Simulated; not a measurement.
Zr, diamond: geometry optimisation

Method: DFT, r2SCAN, plane waves (500 eV) with PAW, scalar-relativistic. The PAW files were generated under PBE, with cores re-solved for the functional.

k-point mesh 9×9×9, Fermi-Dirac smearing 0.1 eV, no spin polarisation. Cell and atoms relax.

Starting structure:

```yaml
crystal:
  lattice:
    - [0.0, 3.1558057739, 3.1558057739]
    - [3.1558057739, 0.0, 3.1558057739]
    - [3.1558057739, 3.1558057739, 0.0]
  atoms:
    - { symbol: Zr, position: [0.125, 0.125, 0.125] }
    - { symbol: Zr, position: [0.875, 0.875, 0.875] }
hamiltonian:
  xc: r2scan
  pseudopotentials:
    kind: paw
    paw:
      Zr: "pseudopotentials/Zr.paw"
basis:
  ecutwfc: 500
  fft_grid_basis: typed
kpoints:
  mp_grid: { grid: [9, 9, 9], shift: [0, 0, 0] }
magnetization:
  spin_polarized: false
scf:
  occupations: { method: fermi_dirac, width: 0.1 }
relax:
  max_steps: 60
  f_tol: 0.01
  cell: {}
output:
  write_density: true
  write_potential: true
  elf: true
  volumetric_format: npy
```

Problem. The pressure at the start is -1.9 GPa. By how much does the volume change?

Solution. From 31.43 to 29.66 Å³ per atom, -5.6 %. The final cell has a = 6.191 Å.

Problem. How much energy does the relaxation gain?

Solution. 11.0 meV per atom.

Path of the relaxation (the plane waves are chosen anew near the end, which can shift the energy a little):

```json
{"step": "0", "E − E(final) (meV/atom)": "10.99", "V (Å³/atom)": "31.429", "P (GPa)": "-1.91", "max force (eV/Å)": "0.000"}
{"step": "1", "E − E(final) (meV/atom)": "-0.30", "V (Å³/atom)": "29.404", "P (GPa)": "0.29", "max force (eV/Å)": "0.000"}
{"step": "2", "E − E(final) (meV/atom)": "-0.45", "V (Å³/atom)": "29.658", "P (GPa)": "-0.01", "max force (eV/Å)": "0.000"}
{"step": "3", "E − E(final) (meV/atom)": "0.00", "V (Å³/atom)": "29.658", "P (GPa)": "-0.02", "max force (eV/Å)": "0.000"}
```

Timing: the r2SCAN relaxation behind this (2 atoms in its input) took 28 s of wall time on one thread of Intel Xeon Platinum 8259CL (Skylake/Cascade Lake). Command: `dft run input.yaml --threads 1 --pin off --max-ram 3584MiB --backend cpu --events-out ev --progress --plain --runs-dir out`. The host was shared, so the time is rough. The program was a development build.
